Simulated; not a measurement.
Computed with DFT PBE, scalar-relativistic, plane waves, PAW. Settings: cutoff 420 eV, Γ-centred meshes spaced at most about 0.3 Å⁻¹, and about 0.25 Å⁻¹ or finer for metals (2π included), Gaussian smearing. No spin polarisation.

Temperature and zero-point effects are left out.

Two forms of ScAl3P2 were relaxed alike.

A.

```cif
data_structure
_symmetry_space_group_name_H-M 'P-4m2'
_symmetry_Int_Tables_number 115
_cell_length_a 3.8666
_cell_length_b 3.8666
_cell_length_c 6.6557
_cell_angle_alpha 90.000
_cell_angle_beta 90.000
_cell_angle_gamma 90.000
_cell_volume 99.50
loop_
_atom_site_label
_atom_site_type_symbol
_atom_site_symmetry_multiplicity
_atom_site_Wyckoff_symbol
_atom_site_fract_x
_atom_site_fract_y
_atom_site_fract_z
_atom_site_occupancy
Sc1 Sc 1 b 0.50000 0.50000 0.00000 1
Al1 Al 1 a 0.00000 0.00000 0.00000 1
Al2 Al 2 g 0.50000 0.00000 0.66844 1
P1 P 2 g 0.50000 0.00000 0.30694 1
```

B.

```cif
data_structure
_symmetry_space_group_name_H-M 'Fmm2'
_symmetry_Int_Tables_number 42
_cell_length_a 6.8824
_cell_length_b 7.8031
_cell_length_c 7.9409
_cell_angle_alpha 90.000
_cell_angle_beta 90.000
_cell_angle_gamma 90.000
_cell_volume 426.46
loop_
_atom_site_label
_atom_site_type_symbol
_atom_site_symmetry_multiplicity
_atom_site_Wyckoff_symbol
_atom_site_fract_x
_atom_site_fract_y
_atom_site_fract_z
_atom_site_occupancy
Sc1 Sc 4 a 0.50000 0.00000 0.74899 1
Al1 Al 8 c 0.00000 0.18242 0.56139 1
Al2 Al 4 a 0.00000 0.00000 0.88124 1
P1 P 8 b 0.25000 0.75000 0.79035 1
```

Question: Which is lower in energy, and by how much?

Answer: A is lower, by 19 meV/atom. A has space group P-4m2 (No. 115), 16.6 Å³/atom and no gap on its mesh; B has space group Fmm2 (No. 42), 17.8 Å³/atom and no gap. Counting P atoms around Al and Sc (those within 1.25 times the shortest such distance or 1.15 times the sum of covalent radii, 1.27 where that leaves under three; a plus sign parts nearer from farther groups; the shortest distance is added where it exceeds 1.18 times the sum of covalent radii; a slash parts the counts of unlike sites), A has Sc 4, Al 4 from 2.8 Å/1+4 and B has Sc 4, Al 2+2/4 from 2.7 Å. The denser one is the lower, and pressure would at first widen the difference. In A, Sc has 4 Al at 2.73 Å, 4 P at 2.81 Å and 4 Al at 2.93 Å; Al on a site of symmetry -4m2 is surrounded by 4 Sc at 2.73 Å, 4 P at 2.81 Å and 4 Al at 2.93 Å; P has 1 Al at 2.41 Å, 6 Al at 2.74–2.81 Å and 2 Sc at 2.81 Å; 1 more site not described. In B, around Sc lie 4 P at 2.62 Å and 5 Al at 2.86–2.92 Å; Al on a site of symmetry m is surrounded by 2 P at 2.56 Å, 2 P at 2.81 Å, 3 Al at 2.85–2.91 Å and 2 Sc at 2.86–2.89 Å; P is surrounded by 6 Al at 2.56–2.81 Å and 2 Sc at 2.62 Å; 1 more site not described. Origin: A, invented; B, invented, then shaken at random and relaxed again.

For metals, differences of a few meV/atom aren't resolved. Cells relaxed within their symmetry can be saddle points.
